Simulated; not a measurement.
**ThSb (P6_3/mmc, relaxed from a wurtzite start): equation of state**

One table from this session's results is given with a row withheld; the runs are named, their logs left out.

Computed with an electronic-structure code (DFT PBE, scalar-relativistic, plane waves, PAW, unless a step's input says otherwise).

2 further runs of the same task are left out: 2 that didn't finish.

**The structure to begin with**

It takes space group P6_3/mmc (No. 194, hexagonal). The conventional cell has a = 5.429 Å, b = 5.429 Å, c = 6.278 Å, α = 90.00°, β = 90.00°, γ = 120.00°. Th (site symmetry -6m2) has 5 Sb at 3.13 to 3.14 Å as nearest neighbours. Sb (site symmetry -6m2) is surrounded by 5 Th at 3.13 to 3.14 Å.

Structure file:

```cif
data_structure
_symmetry_space_group_name_H-M 'P6_3/mmc'
_symmetry_Int_Tables_number 194
_cell_length_a 5.4290
_cell_length_b 5.4290
_cell_length_c 6.2784
_cell_angle_alpha 90.000
_cell_angle_beta 90.000
_cell_angle_gamma 120.000
_cell_volume 160.26
loop_
_atom_site_label
_atom_site_type_symbol
_atom_site_symmetry_multiplicity
_atom_site_Wyckoff_symbol
_atom_site_fract_x
_atom_site_fract_y
_atom_site_fract_z
_atom_site_occupancy
Th1 Th 2 c 0.66667 0.33333 0.75000 1
Sb1 Sb 2 d 0.66667 0.33333 0.25000 1
```

An earlier run at PBE left this cell at 40.064 Å³/atom and -0.03 GPa (8×8×6 mesh).

Volume factors to run: 0.980, 1.020, 0.960, 1.040, 1.070, 1.100, 0.945.

The first run:

The input, input.yaml:

```yaml
crystal:
  lattice:
    - [5.3925302247, 0.0, 0.0]
    - [-2.6962651123, 4.6700681653, 0.0]
    - [0.0, 0.0, 6.2363067708]
  atoms:
    - { symbol: Th, position: [0.6666666667, 0.3333333333, 0.0626] }
    - { symbol: Th, position: [0.3333333333, 0.6666666667, 0.5626] }
    - { symbol: Sb, position: [0.6666666667, 0.3333333333, 0.5626] }
    - { symbol: Sb, position: [0.3333333333, 0.6666666667, 0.0626] }
basis:
  ecutwfc: 420
  ecutrho_ratio: 4
kpoints:
  mp_grid: { grid: [8, 8, 6] }
hamiltonian:
  xc: pbe
scf:
  occupations: { method: gaussian, width: 0.05 }
output:
  forces: true
  stress: true
  eigenvalues: true
relax:
  f_tol: 0.01
  max_steps: 40
  cell: { stress_tol: 0.1, fix: [volume] }
```

On the command line:

```console
dft run input.yaml --threads 2 --pin off --max-ram 3072MiB --backend cpu --events-out ev --progress --plain --runs-dir out
```

Steps of the session up to this table: Volume × 0.980; Volume × 1.020; At 0.960 of the relaxed volume; At 1.040 of the relaxed volume; Volume × 1.070; At 1.100 of the relaxed volume; Scaling the volume by 0.945.

One of the session's tables, all rows but one given; the rest of the session is left out.

It belongs to the step «The fit». 

```
volume (Å³/atom)  energy (meV/atom)  pressure (GPa)
          37.861              23.39            3.61
          38.462              11.94            2.51
          39.263               2.79            1.17
          40.064               0.00           -0.03
          40.866                  ?               ?
          41.667              10.94           -2.09
          42.869              31.42           -3.35
          44.071              60.62           -4.41
```

Q: Estimate the row for volume (Å³/atom) = 40.866 from the others.

Worked estimate for «energy (meV/atom)». A straight line through the neighbours (40.064, 0.00) and (41.667, 10.94) gives 0.00 + (10.94 − 0.00) × (40.866 − 40.064) / (41.667 − 40.064) = 5.47; a parabola fitted to 4 rows on both sides gives 3.02.

As computed: energy (meV/atom): 2.92; pressure (GPa): -1.12. In «energy (meV/atom)» the line misses by +2.55 and the parabola by +0.10.

Wall times with 4 atoms in the input, where recorded: PBE fixed-volume relaxation (7 runs), 19 to 24 s each; PBE single point, 38 s. They ran on 2 threads of Arm Neoverse V2. Each time covers all that its run computed. The hosts were shared, so the times are rough. The program was a development build.
